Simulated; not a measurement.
input.yaml

```yaml
crystal:
  lattice:
    - [14.0, 0.0, 0.0]
    - [0.0, 14.4, 0.0]
    - [0.0, 0.0, 14.8]
  atoms:
    - { symbol: Co, position: [0.5, 0.5, 0.5], spin: 1.0 }
  symmetry: { detect: false, time_reversal: true }
hamiltonian:
  xc: r2scan
  pseudopotentials:
    kind: paw
    paw:
      Co: "pseudopotentials/Co.paw"
basis:
  ecutwfc: 500
  fft_grid_basis: typed
kpoints:
  mp_grid: { grid: [1, 1, 1], shift: [0, 0, 0] }
magnetization:
  spin_polarized: true
scf:
  occupations: { method: fermi_dirac, width: 0.01 }
```

and its output:

```
Engine: dft, x86_64-unknown-linux-gnu
Pseudopotentials: kind: paw
Pseudopotential: Co, paw, valence charge 17, recommended cutoff 500 eV (meta_gga) 
Functional definition: r2SCAN
  parameter k0 = 0.174
  parameter k1 = 0.065
  parameter a1 = 4.9479
  exchange = r2scan_x(k0 = k0, k1 = k1, a1 = a1)
  correlation = r2scan_c
Crystal: 1 atoms, lattice volume = 2983.680 Å³
Basis set: ecut = 500 eV, 75747 PW (Γ), exchange–correlation on 432×432×432 points (64 copies of the dense FFT grid, shifted against one another)
Bands: 13, of which v1, the nominal top of the filled ones, is band 9 counted from 1 (8 counted from 0)
Symmetry: 1 space group operations
k-points: 1
Non-local potential: Co, projectors of the file, l = 0: 3, l = 1: 2, l = 2: 3, l = 3: 1
PAW form: soft (Blöchl's): semilocal exchange-correlation on the pseudo side does not see the compensation charge
PAW frozen core: Co, regenerated for the run's functional (the file was generated under x = pbe(κ = 0.804, μ = 0.2195149727645171), c = pbe(β = 0.06672455060314922))
PAW one-centre angular grid: Co, 590 points (default); XC on 160 Gauss nodes
Initial density: superposition of atomic densities (neutral atoms: chi_scale 0, normalization atom)
Starting moments: Σ|m| = 1 μB on 1 of 1 site
Initial wavefunctions: pseudopotential atomic-orbital guess
Functional: x = r2scan, c = r2scan; τ floored in thin density (d = 2e-4 eV/Å³)
SCF iter   1: F=—  HF=-5122.631475 eV  |F-HF|=—  |Δ(HF+E_count)|=         —  Δρ=1.83e-2 (↑1.83e-2 ↓4.82e-3)  dr2=4.61e0  dr2_τ=7.67e-2  dr2_m=3.49e0  M=2.999 μB ∫|m|=3.000 μB  β_m=0.30  ethr=3.10e-3  ⟨swp⟩=7.5  Hψ=196  notcnv=0
Mixer restart at iter 1: flushing history
SCF iter   2: F=—  HF=-5124.034124 eV  |F-HF|=—  |Δ(HF+E_count)|=    1.40e0  Δρ=1.03e-2 (↑8.39e-3 ↓1.03e-2)  dr2=7.62e-2  dr2_τ=5.21e-2  dr2_m=2.35e0  M=3.000 μB ∫|m|=3.001 μB  β_m=0.36  ethr=3.10e-3  ⟨swp⟩=4.5  Hψ=83  notcnv=0  κ⁻¹=1.0e0(r=1)
SCF iter   3: F=—  HF=-5128.103226 eV  |F-HF|=—  |Δ(HF+E_count)|=         —  Δρ=1.10e-2 (↑6.17e-3 ↓1.10e-2)  dr2=2.94e-1  dr2_τ=6.98e-2  dr2_m=1.84e0  M=3.000 μB ∫|m|=3.015 μB  β_m=1.00  ethr=4.48e-4  ⟨swp⟩=4.0  Hψ=71  notcnv=0  κ⁻¹=1.0e0(r=1)
SCF iter   4: F=—  HF=-5126.712121 eV  |F-HF|=—  |Δ(HF+E_count)|=    1.39e0  Δρ=4.83e-3 (↑3.17e-3 ↓4.83e-3)  dr2=1.13e0  dr2_τ=3.33e-3  dr2_m=3.37e-2  M=3.000 μB ∫|m|=3.014 μB  β_m=1.00  ethr=2.94e-4  ⟨swp⟩=7.0  Hψ=94  notcnv=0  κ⁻¹=1.0e0(r=1)
SCF iter   5: F=—  HF=-5126.645066 eV  |F-HF|=—  |Δ(HF+E_count)|=   6.71e-2  Δρ=1.63e-3 (↑5.56e-4 ↓1.63e-3)  dr2=1.03e-1  dr2_τ=2.08e-3  dr2_m=1.83e-2  M=3.000 μB ∫|m|=3.032 μB  β_m=1.00  ethr=2.94e-4  ⟨swp⟩=5.0  Hψ=90  notcnv=0  defer=1  κ⁻¹=1.9e-2(r=2)
SCF iter   6: F=—  HF=-5126.730800 eV  |F-HF|=—  |Δ(HF+E_count)|=   8.57e-2  Δρ=1.14e-3 (↑4.88e-4 ↓1.14e-3)  dr2=7.00e-2  dr2_τ=7.83e-4  dr2_m=6.11e-3  M=3.000 μB ∫|m|=3.046 μB  β_m=1.00  ethr=2.94e-4  ⟨swp⟩=3.5  Hψ=54  notcnv=0  defer=1  κ⁻¹=9.8e-4(r=3)
...
SCF iter  14: F=—  HF=-5126.811517 eV  |F-HF|=—  |Δ(HF+E_count)|=   1.67e-4  Δρ=1.02e-5 (↑5.64e-6 ↓1.02e-5)  dr2=3.14e-6  dr2_τ=2.84e-8  dr2_m=2.09e-7  M=3.000 μB ∫|m|=3.044 μB  β_m=1.00  ethr=1.85e-7  ⟨swp⟩=5.5  Hψ=73  notcnv=0  defer=2  κ⁻¹=8.0e-6(r=8)
SCF iter  15: F=—  HF=-5126.811541 eV  |F-HF|=—  |Δ(HF+E_count)|=   2.36e-5  Δρ=3.83e-6 (↑2.88e-6 ↓3.83e-6)  dr2=1.96e-7  dr2_τ=1.48e-8  dr2_m=8.34e-8  M=3.000 μB ∫|m|=3.044 μB  β_m=1.00  ethr=1.85e-8  ⟨swp⟩=3.5  Hψ=66  notcnv=0  defer=2  κ⁻¹=2.5e-6(r=8)
SCF iter  16: F=—  HF=-5126.811558 eV  |F-HF|=—  |Δ(HF+E_count)|=   1.69e-5  Δρ=3.58e-6 (↑1.92e-6 ↓3.58e-6)  dr2=1.04e-7  dr2_τ=9.71e-9  dr2_m=8.55e-8  M=3.000 μB ∫|m|=3.044 μB  β_m=1.00  ethr=1.15e-9  ⟨swp⟩=3.0  Hψ=63  notcnv=0  defer=2  κ⁻¹=9.0e-6(r=8)
SCF iter  17: F=—  HF=-5126.811567 eV  |F-HF|=—  |Δ(HF+E_count)|=   9.71e-6  Δρ=2.45e-6 (↑1.50e-6 ↓2.45e-6)  dr2=7.68e-8  dr2_τ=6.43e-9  dr2_m=2.07e-8  M=3.000 μB ∫|m|=3.044 μB  β_m=1.00  ethr=6.14e-10  ⟨swp⟩=3.0  Hψ=66  notcnv=0  defer=2  κ⁻¹=9.1e-6(r=8)
SCF iter  18: F=—  HF=-5126.811578 eV  |F-HF|=—  |Δ(HF+E_count)|=   1.06e-5  Δρ=1.50e-6 (↑7.41e-7 ↓1.50e-6)  dr2=3.02e-8  dr2_τ=2.74e-9  dr2_m=1.06e-8  M=3.000 μB ∫|m|=3.044 μB  β_m=1.00  ethr=4.52e-10  ⟨swp⟩=3.0  Hψ=66  notcnv=0  defer=2  κ⁻¹=5.7e-6(r=8)
SCF iter  19: F=—  HF=-5126.811582 eV  |F-HF|=—  |Δ(HF+E_count)|=   4.12e-6  Δρ=4.65e-7 (↑2.79e-7 ↓4.65e-7)  dr2=5.78e-9  dr2_τ=8.22e-11  dr2_m=3.82e-10  M=3.000 μB ∫|m|=3.044 μB  β_m=1.00  ethr=1.77e-10  ⟨swp⟩=3.0  Hψ=59  notcnv=0  defer=2  κ⁻¹=1.5e-6(r=8)
SCF iter  20: F=-5126.811583 eV  HF=-5126.811583 eV  |F-HF|=3.03e-7  |Δ(HF+E_count)|=   4.73e-7  Δρ=4.70e-7 (↑2.00e-7 ↓4.70e-7)  dr2=3.45e-9  dr2_τ=5.61e-11  dr2_m=8.35e-10  M=3.000 μB ∫|m|=3.044 μB  ethr=3.40e-11  ⟨swp⟩=1.0  Hψ=93  notcnv=0
SCF 1 converged in 20 iterations: F = -5126.811583 eV  dr2 = 3.45e-9
WARN: iteration 20: the free energy's least curvature, by which a run leaves a close that is no minimum, was not read, or the SCF from beside it or across a barrier not made, at this close: the run had been asked to end by then. Run the deck again, in a run directory of its own, to have that done
this state was not tested for a lower state beside it, because the mixer in use, unlike msr1, does not test its closes by its own steps (another_mixer; see scf.mixing.algorithm and scf.lower_state_search)
SCF converged after 20 iterations
Magnetization: 3.0000 μB (10.0000 up, 7.0000 down)
Absolute magnetization: 3.0442 μB (∫|ρ↑−ρ↓|, with the PAW one-centre terms)
Spin contamination: 0.0090 ħ² per cell (⟨S²⟩ above its minimum at these occupations)
Per-site moments (μB) at R_I (Å): [(3.000003033613972, 5.775)]
Free energy (F): -5126.811583 eV
Harris-Foulkes:  -5126.811583 eV  (|F-HF|=3.03e-7)
Internal energy: -5126.811583 eV  (E = F + TS)
E sigma→0 (E₀):  -5126.811583 eV
Fermi energy:    -3.912104 eV
--- Per-component energies (eV) ---
  E_band       = -640.180928
  E_kinetic    = 447.500446
  E_local      = -7075.656001  (includes V_loc(G=0)·N_el)
  E_nonlocal   = 474.339874
  E_hartree    = 3123.932345
  E_xc         = -149.948794
  E_vxc        = -220.943183  (∫ρ·V_xc dr)
  E_paw        = -1536.921066  (= ΣΔE_a)
  E_vpaw       = -529.382787  (= ΣTr[D̂ρ^β])
  E_aug_tail   = 0.000035  (compensation charges beyond the density's cutoff)
  E_vtau       = 16.092653  (kinetic-family band-sum trace: ∫τ·v_τ [+ j·A + Jᵃ·Aᵃ] dr)
  E_ewald      = -409.763215
  E_core_change = -0.295206  (= ΣΔE_core)
  E_smearing   = -0.000000  (= −TS)
  E_closure    = -0.000000  (closes the sum)
  Σ components = -5126.811583   (vs F -5126.811583, Δ=0.00e0)
--- Band table (eV) ---
  k-point 0 ↑: bands = ["-103.8764", "-65.8683", "-65.7118", "-65.7111", "-7.3564", "-7.3560", "-6.6142", "-6.1040", "-6.1040", "-5.2403", "-0.9010", "-0.9007", "-0.4800"]
  k-point 0 ↓: bands = ["-100.0786", "-62.1198", "-62.1193", "-62.0459", "-4.7691", "-4.7688", "-4.3369", "-3.4873", "-1.9951", "-1.9943", "-0.3690", "0.0911", "0.0938"]
Error: SIGTERM received: cancelled ahead of the end of the searches for a lower state and the checks behind the self-consistent cycle: the result that stood is reported, with what was made of it, and may lie above the state on which the run would have ended. A resume of goes on from the state saved last, or from a result that was left at `state.next`, and makes the searches and checks that nothing else bars: give the resume the same folder of runs
Name the folder of runs with --runs-dir
```

The calculation hadn't finished when its time ran out.

Timing: the run behind this was stopped at its time limit after 20 min of wall time on 4 threads of Intel Xeon Platinum 8259CL (Skylake/Cascade Lake). The command was `dft run input.yaml --threads 4 --pin off --max-ram 10240MiB --backend cpu --events-out ev --progress --plain --runs-dir out`. The host was shared, so the time is rough. The program was a development build.
